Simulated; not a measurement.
The calculation used an electronic-structure code, DFT PBE, scalar-relativistic, plane waves, PAW. All cells share a 420 eV cutoff and Γ-centred k meshes spaced at most about 0.3 Å⁻¹ (2π included). No spin polarisation in the final relaxations.

Temperature and zero-point effects are left out.

Two forms of Sc2GaN3 were relaxed alike.

A.

```yaml
crystal:
  lattice:
    - [3.15631, 0.00000, 0.00000]
    - [-1.57815, 2.73344, 0.00000]
    - [0.00000, 0.00000, 7.57642]
  atoms:
    - { symbol: Sc, position: [0.33333, 0.66667, 0.67333] }
    - { symbol: Sc, position: [0.66667, 0.33333, 0.32667] }
    - { symbol: Ga, position: [0.00000, 0.00000, 0.00000] }
    - { symbol: N, position: [0.66667, 0.33333, 0.84194] }
    - { symbol: N, position: [0.00000, 0.00000, 0.50000] }
    - { symbol: N, position: [0.33333, 0.66667, 0.15806] }
```

B.

```yaml
crystal:
  lattice:
    - [-1.57773, 1.57773, 6.63661]
    - [1.57773, -1.57773, 6.63661]
    - [1.57773, 1.57773, -6.63661]
  atoms:
    - { symbol: Sc, position: [0.66307, 0.66307, 0.00000] }
    - { symbol: Sc, position: [0.33693, 0.33693, 0.00000] }
    - { symbol: Ga, position: [0.00000, 0.00000, 0.00000] }
    - { symbol: N, position: [0.83592, 0.83592, 0.00000] }
    - { symbol: N, position: [0.50000, 0.50000, 0.00000] }
    - { symbol: N, position: [0.16408, 0.16408, 0.00000] }
```

Question: Which arrangement of the elements on these sites is preferred, and by what margin?

Answer: A is lower, by 24 meV/atom. The two share one framework of sites and differ in which element sits where. A has Sc and Ga ordered on rock salt sites, space group P-3m1 (No. 164), 10.9 Å³/atom and a gap of 0.84 eV on its mesh; B has Sc and Ga ordered on rock salt sites, space group I4/mmm (No. 139), 11.0 Å³/atom and a gap of 0.48 eV. Counting N atoms around Ga and Sc (those within 1.25 times the shortest such distance or 1.15 times the sum of covalent radii), A and B both have Sc 6, Ga 6. In A, Sc is surrounded by 6 N at 2.23–2.25 Å and 3 Ga at 3.07 Å; Ga is surrounded by 6 N at 2.18 Å and 6 Sc at 3.07 Å; N on a site of symmetry 3m is surrounded by 3 Ga at 2.18 Å and 3 Sc at 2.23 Å; 1 more site not described. In B, Sc is surrounded by 6 N at 2.16–2.29 Å and 4 Ga at 3.11 Å; around Ga lie 6 N at 2.18–2.23 Å and 8 Sc at 3.11 Å; N on a site of symmetry 4mm has 1 Ga at 2.18 Å and 5 Sc at 2.23–2.29 Å; 1 more site not described. Both come from invented guesses.

Kohn–Sham gaps at this level usually fall short of measured ones. Cells relaxed within their symmetry can be saddle points.

Timing: of two of the runs behind this (PBE cell relaxation; inputs of 6 atoms), the shorter took 44 s of wall time and the longer 1.7 min, on one thread of Intel Xeon Platinum 8259CL (Skylake/Cascade Lake). Launch command: `dft run input.yaml --threads 1 --pin off --max-ram 2560MiB --backend cpu --events-out ev --progress --plain --runs-dir out`. The hosts were shared, and the program was a development build.
